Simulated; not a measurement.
Two free-standing sheets computed with a plane-wave code: Zr₂CO₂ (MXene monolayer, relaxed with r2SCAN, a = 3.301 Å); ZrO₂ (2H monolayer, relaxed with r2SCAN, a = 3.131 Å). Levels count from the vacuum; they are Kohn-Sham or hybrid levels of free sheets, without interface dipoles, strain from stacking or quasiparticle shifts. Simulated, non-magnetic, generated structures, which need not be known phases.

```
 level  Zr2CO2 valence top (eV)  Zr2CO2 conduction bottom (eV)  ZrO2 valence top (eV)  ZrO2 conduction bottom (eV)
   PBE                    -5.22                          -4.25                  -8.06                        -6.34
r2SCAN                    -5.42                          -4.18                  -8.48                        -6.35
 HSE06                    -5.73                          -4.04                  -9.30                        -6.14
  PBE0                    -6.07                          -3.70                  -9.70                        -5.79
```

Question: Work out the band offsets of the pair with HSE06.

Answer: Valence offset: -5.73 − (-9.30) = 3.57 eV, with Zr₂CO₂ on top. Conduction offset: |-4.04 − (-6.14)| = 2.10 eV, with ZrO₂ lower.

Question: Which type of alignment is that, and where do carriers collect?

Answer: Type III: the conduction bottom of ZrO₂ lies 0.41 eV below the valence top of Zr₂CO₂, so charge would flow and shift the levels. The levels disagree: PBE type III, r2SCAN type III, HSE06 type III, PBE0 type II.

Question: What is the lattice mismatch?

Answer: (3.131 − 3.301)/3.301 = -5.1 %, so a stack forms a moiré pattern or strains both layers.

Question: Do the edges of ZrO₂ straddle the water redox levels at pH 0, −4.44 and −5.67 eV?

Answer: The conduction bottom, -6.14 eV, lies 1.70 eV below H⁺/H₂, and the valence top, -9.30 eV, 3.63 eV below O₂/H₂O: no.

Where an edge lies off the special points, it is a point of the mesh or the k point where a search put PBE's edge or least direct gap, reused for the other functionals, whose own edges may lie a little apart; PBE's own value is read along its path and can be a few hundredths of an eV high.

The meshes of the hybrids are coarse, so their gaps aren't converged to the digits shown.

Time and hardware: 12 timed runs behind this (inputs of 3 to 5 atoms) took 4.5 to 93 s of wall time each (median 17 s), on 2 to 4 threads of AMD EPYC 7R13 (Zen 3) or Arm Neoverse V2, plus one NVIDIA H100 GPU for 4 of the runs. Of these: PBE band structure (2 runs), 4.5 to 4.8 s each on 2 to 4 threads; PBE relaxation (2 runs), 7.7 to 26 s each on 2 to 4 threads, plus one NVIDIA H100 GPU for one of the runs; r2SCAN relaxation (2 runs), 12 to 41 s each on 2 to 4 threads, plus one NVIDIA H100 GPU for one of the runs; HSE06 single point (2 runs), 25 to 93 s each on 2 to 4 threads, plus one NVIDIA H100 GPU for one of the runs. Each time covers all that its run computed. The hosts were shared, and the program was a development build.
